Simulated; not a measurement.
**Relaxing zirconium (omega (AlB2-type))**

All numbers below come from DFT, BLYP, plane waves (420 eV) with PAW, scalar-relativistic. The PAW files were generated under PBE, with cores re-solved for the functional.

k-point mesh 7×7×10, Fermi-Dirac smearing 0.1 eV, no spin polarisation. Cell and atoms relax.

Starting structure:

```
Zr
1.0
     5.08599    0.00000    0.00000
    -2.54300    4.40460    0.00000
     0.00000    0.00000    3.11771
Zr
3
Direct
  0.00000 0.00000 0.00000
  0.33333 0.66667 0.50000
  0.66667 0.33333 0.50000
```

Task: The pressure at the start is 2.6 GPa. By how much does the volume change?

Result: From 23.28 to 23.93 Å³ per atom, 2.8 %. The final cell has a = 5.107 Å, c = 3.178 Å (c/a = 0.622).

Task: How much energy does the relaxation gain?

Result: 6.6 meV per atom.

Path of the relaxation (the plane waves are chosen anew near the end, which can shift the energy a little):

```
step  E − E(final) (meV/atom)  V (Å³/atom)  P (GPa)  max force (eV/Å)
   0                     6.62       23.281     2.59             0.000
   1                     0.12       23.918     0.02             0.000
   2                     0.10       23.926    -0.01             0.000
   3                     0.00       23.926    -0.01             0.000
```

The BLYP relaxation behind this (3 atoms in its input) took 10 s (wall time) on 2 threads (processor not recorded). The program was a development build.
